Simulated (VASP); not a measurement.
# Sr₇O₈: nudged elastic band

Sr₇O₈, defect, 15 atoms in the cell. PBE, nudged elastic band; PAW potentials Sr_sv, O (PBE set).

Path: a Sr atom hops into a neighbouring Sr vacancy; Moving images: 1; Charge of the cell: -2.

## Input

INCAR.step1:
```
PREC = Normal ; ENCUT = 400
EDIFF = 1E-6 ; ISMEAR = 0
SIGMA = 0.05 ; LREAL = False
LASPH = True ; NELM = 100
ALGO = Normal ; LWAVE = False
LCHARG = False ; ISYM = 0
NELECT = 120.0 ; IBRION = 2
NSW = 100 ; ISIF = 2
EDIFFG = -0.02 ; POTIM = 0.5
KPAR = 8
```

INCAR.step3, as INCAR.step1 but for:
```
- IBRION = 2
- ISIF = 2
- EDIFFG = -0.02
- POTIM = 0.5
+ IBRION = 1
+ POTIM = 0.3
+ EDIFFG = -0.05
+ SPRING = -5
+ IMAGES = 1
```

KPOINTS:
```
k-points
0
Gamma
  3 3 3
```

00/POSCAR:
```
Sr7O8
1.0
   -6.4131993984      3.7026623990      5.1555949900
    6.4131993984     -3.7026623990      5.1555949900
    2.1377331328      3.7026623990     -5.1555949900
Sr O
7 8
Direct
    0.8849437448      0.0525177433      0.5000000615
    0.8916591846      0.5545429920      0.0087306976
    0.3829285979      0.0458126395      0.9912686172
    0.7821923723      0.6272058423      0.5000007441
    0.3102763023      0.1552947817      0.4999991991
    0.3064863492      0.6309800538      0.0000204066
    0.8064657511      0.1309603903      0.9999802199
    0.6505887161      0.8148354371      0.5000128706
    0.1226118687      0.2868514606      0.4999876382
    0.1322367301      0.8052305929      0.0000155203
    0.6322208621      0.3052154520      0.9999841427
    0.5702028645      0.3672694906      0.4999998614
    0.0534967952      0.8839304336      0.4999995774
    0.0233723892      0.3728703668      0.9587821081
    0.5645869559      0.9140851404      0.0412183352
```

01/POSCAR:
```
Sr7O8
1.0
   -6.4131993984      3.7026623990      5.1555949900
    6.4131993984     -3.7026623990      5.1555949900
    2.1377331328      3.7026623990     -5.1555949900
Sr O
7 8
Direct
    0.8976558574      0.0475735195      0.5000003002
    0.9034248149      0.5592387795      0.0098841507
    0.3935414107      0.0493534332      0.9901148198
    0.6076340256      0.5965144555      0.4999999928
    0.3175932036      0.1454555275      0.4999997289
    0.3118208019      0.6337846516     -0.0098668963
    0.8216867618      0.1436527831      1.0098678663
    0.6503752124      0.8475013525      0.5000372624
    0.1434490595      0.2986551574      0.4999622877
    0.1612808189      0.8116636107      0.0200255627
    0.6412570018      0.2916406621      0.9799744895
    0.5648567375      0.3455169621      0.4999629291
    0.0717664681      0.8943350954      0.5000374646
    0.0539596336      0.3813547254      0.9799903249
    0.5739676764      0.9013621013      0.0200097168
```

02/POSCAR:
```
Sr7O8
1.0
   -6.4131993984      3.7026623990      5.1555949900
    6.4131993984     -3.7026623990      5.1555949900
    2.1377331328      3.7026623990     -5.1555949900
Sr O
7 8
Direct
    0.9049837262      0.0377478251      0.5000007683
    0.9087578911      0.5620418162      0.0000203714
    0.4087382111      0.0620212071      0.9999801897
    0.4330726754      0.5658317628      0.4999991918
    0.3302955757      0.1404992246      0.5000000424
    0.3235903103      0.6384840522     -0.0087315895
    0.8323208984      0.1472148778      1.0087309662
    0.6450475603      0.8257581727      0.4999999017
    0.1617079889      0.3090525102      0.4999995976
    0.1918628078      0.8201424092      0.0412181258
    0.6506482443      0.2789280562      0.9587823214
    0.5646289443      0.3781673535      0.4999876151
    0.0926132585      0.9061445705      0.5000128179
    0.0830082602      0.3877924209      1.0000155192
    0.5829931314      0.8877765582     -0.0000158390
```

POSCAR.step1:
```
Sr7O8
1.0
   -6.4131993984      3.7026623990      5.1555949900
    6.4131993984     -3.7026623990      5.1555949900
    2.1377331328      3.7026623990     -5.1555949900
Sr O
7 8
Direct
    0.8857305167      0.0523971834      0.5000000000
    0.8857305166      0.5523971834      0.0000000000
    0.3857305167      0.0523971834      0.0000000000
    0.8023971834      0.6357305166      0.5000000000
    0.3023971834      0.1357305167      0.5000000000
    0.3023971834      0.6357305167      0.0000000000
    0.8023971834      0.1357305167      0.0000000000
    0.6351028167      0.8017694834      0.5000000000
    0.1351028167      0.3017694834      0.5000000000
    0.1351028167      0.8017694834      0.0000000000
    0.6351028167      0.3017694834      0.0000000000
    0.5517694834      0.3851028166      0.5000000000
    0.0517694834      0.8851028166      0.5000000000
    0.0517694834      0.3851028166      0.0000000000
    0.5517694834      0.8851028167      0.0000000000
```

POSCAR.step2:
```
Sr7O8
1.0
   -6.4131993984      3.7026623990      5.1555949900
    6.4131993984     -3.7026623990      5.1555949900
    2.1377331328      3.7026623990     -5.1555949900
Sr O
7 8
Direct
    0.8857305167      0.0523971834      0.5000000000
    0.8857305166      0.5523971834      0.0000000000
    0.3857305167      0.0523971834      0.0000000000
    0.3857305167      0.5523971834      0.5000000000
    0.3023971834      0.1357305167      0.5000000000
    0.3023971834      0.6357305167      0.0000000000
    0.8023971834      0.1357305167      0.0000000000
    0.6351028167      0.8017694834      0.5000000000
    0.1351028167      0.3017694834      0.5000000000
    0.1351028167      0.8017694834      0.0000000000
    0.6351028167      0.3017694834      0.0000000000
    0.5517694834      0.3851028166      0.5000000000
    0.0517694834      0.8851028166      0.5000000000
    0.0517694834      0.3851028166      0.0000000000
    0.5517694834      0.8851028167      0.0000000000
```

Commands (each step's output is kept before the next begins):
```
cat potpaw_PBE.64/Sr_sv/POTCAR potpaw_PBE.64/O/POTCAR > POTCAR
cp INCAR.step1 INCAR
cp POSCAR.step1 POSCAR
mpirun -np 8 vasp_std > vasp.out
cp POSCAR.step2 POSCAR
mpirun -np 8 vasp_std > vasp.out
# 00 and 02 hold the relaxed ends, the second shifted as a whole so that the mean position stays; the images between are interpolated (pair-distance (IDPP))
cp INCAR.step3 INCAR
mpirun -np 8 vasp_std > vasp.out
```

## Result

- Barrier (eV): 1.818
- Barrier of the reverse step (eV): 1.818
- Energy of the second end over the first (eV): 0.000
- Top of the path (share of its length): 0.50
- Length of the path (Å): 3.53
- Steps of the band: 10
- Ionic steps, all stages: 38
- Electronic steps, all stages: 325

Energy along the relaxed band:

| Image | Distance along the path (Å) | Energy above the first end (eV) | Slope along the path (eV/Å) | Largest force across the path (eV/Å) |
|---|---|---|---|---|
| 0 | 0.000 | 0.000 | relaxed end |  |
| 1 | 1.764 | 1.818 | 0.001 | 0.044 |
| 2 | 3.529 | -0.000 | relaxed end |  |

The cell is SrO (16 atoms) with one Sr atom missing.

The two ends have the same energy within 0.01 eV.

Limits: the cell holds 15 atoms, so the vacancy or interstitial meets its own images and the barrier isn't that of a lone defect; the cell is charged against a uniform background; the barrier compares two equally charged cells; the middle image stays on the straight, symmetric line between the sites; a way around it wasn't tried; a single image in the middle can't show two humps with a dip between them, and says nothing of the springs.

VASP 6.6.1 took 699 s on 8 cores (Intel Xeon Platinum 8488C (Sapphire Rapids)), a shared host.
